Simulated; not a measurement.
All numbers below come from DFT PBE, scalar-relativistic, plane waves, PAW. All cells share a 420 eV cutoff and Γ-centred k meshes spaced at most about 0.3 Å⁻¹ (about 0.25 or finer for metals, 2π included). No spin polarisation.

All energies are static (0 K, no zero-point motion).

Two forms of MoRu₅ were relaxed alike.

A.

```xyz
6
Lattice="2.7125 0.0000 0.0000 -1.3563 2.3491 0.0000 0.0000 0.0000 13.3426" Properties=species:S:1:pos:R:3 pbc="T T T"
Mo    0.0000    0.0000    6.6713
Ru    1.3563    0.7830    8.9510
Ru    0.0000    1.5661    4.3916
Ru    1.3563    0.7830    2.1904
Ru    0.0000    0.0000    0.0000
Ru    0.0000    1.5661   11.1522
```

B.

```xyz
6
Lattice="2.7383 0.0000 0.0000 -1.3692 2.3715 0.0000 0.0000 0.0000 13.0345" Properties=species:S:1:pos:R:3 pbc="T T T"
Mo    0.0000    0.0000    6.5173
Ru    0.0000    1.5810    0.0000
Ru    0.0000    1.5810    4.2850
Ru    0.0000    1.5810    8.7495
Ru    0.0000    0.0000   10.9065
Ru    0.0000    0.0000    2.1281
```

Question: Which is lower in energy, and by how much?

Answer: B is lower, by 102 meV/atom. A has Mo and Ru ordered on fcc sites, space group P-3m1 (No. 164), 14.2 Å³/atom and no gap on its mesh; B has Mo and Ru ordered on hcp sites, space group P-6m2 (No. 187), 14.1 Å³/atom and no gap. Even the lower one lies +0.03 eV/atom against the reference forms of the elements (uncorrected), so neither is stable at this level. In A, Mo has 6 Mo at 2.71 Å and 6 Ru at 2.77 Å; Ru on a site of symmetry 3m is surrounded by 9 Ru at 2.70–2.71 Å and 3 Mo at 2.77 Å; around Ru on a second site of symmetry 3m lie 12 Ru at 2.69–2.71 Å; 1 more site not described. In B, Mo is surrounded by 6 Ru at 2.74 Å and 6 Mo at 2.74 Å; around Ru on a site of symmetry -6m2 lie 12 Ru at 2.65–2.74 Å; Ru on a site of symmetry 3m has 9 Ru at 2.67–2.74 Å and 3 Mo at 2.74 Å; 1 more site not described. Both come from invented guesses. The lowest form computed isn't among them: it has Mo and Ru ordered on hcp sites, space group P-62m (No. 189), 14.1 Å³/atom and lies 61 meV/atom below the best shown.

Cells relaxed within their symmetry can be saddle points. Some types were kept out of the candidates beforehand, so the set may lack a known form.
